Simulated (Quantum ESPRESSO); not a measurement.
**ZrB in Quantum ESPRESSO: the effect of functional**

The system is ZrB.

```
CELL_PARAMETERS angstrom
3.30629 0.00000 0.00000
0.00000 3.35484 0.00000
0.00000 0.00000 2.94334
ATOMIC_POSITIONS crystal
Zr 0.00000 0.50000 0.14302
B 0.50000 0.00000 0.76847
```

The cell was built by a generator and needn't be a form met in nature.

Alike in all runs:

```yaml
Program: Quantum ESPRESSO 7.5
Task: phonons
Cutoff: 612 eV
Density_cutoff: 4898 eV
k_mesh: 8 × 8 × 9
Occupations: cold, width 0.2 eV
Spin: no spin polarisation
```

Each run relaxes the cell or the atoms first.

```csv
functional,potentials or basis,relaxed volume (Å³/atom),highest phonon frequency (cm⁻¹)
LDA,GBRV 1.5 LDA,13.05,403
PBEsol,GBRV 1.5 PBEsol,?,?
WC,GBRV 1.5 PBE,13.37,390
BLYP,GBRV 1.5 PBE,14.31,326
```

Problem. What does the run with functional PBEsol give?

Solution. Relaxed volume 13.31 Å³/atom; highest phonon frequency 395 cm⁻¹.

Caveats: the mesh is thin for the phonons of a metal; the cell relaxed to another space group than the one typed; the volume moved by over 15 % at a fixed basis, so the end points are rough (some runs); the potentials were made for another functional, which shifts forces and pressure (some runs).

Wall times: LDA phonon run, 2.4 min; PBEsol phonon run, 2.5 min; WC phonon run, 2.5 min; BLYP phonon run, 3.2 min. They ran on 4 MPI ranks of Arm Neoverse V2. The times give a sense of scale, and aren't a controlled comparison. The hosts were shared, so the times are rough.
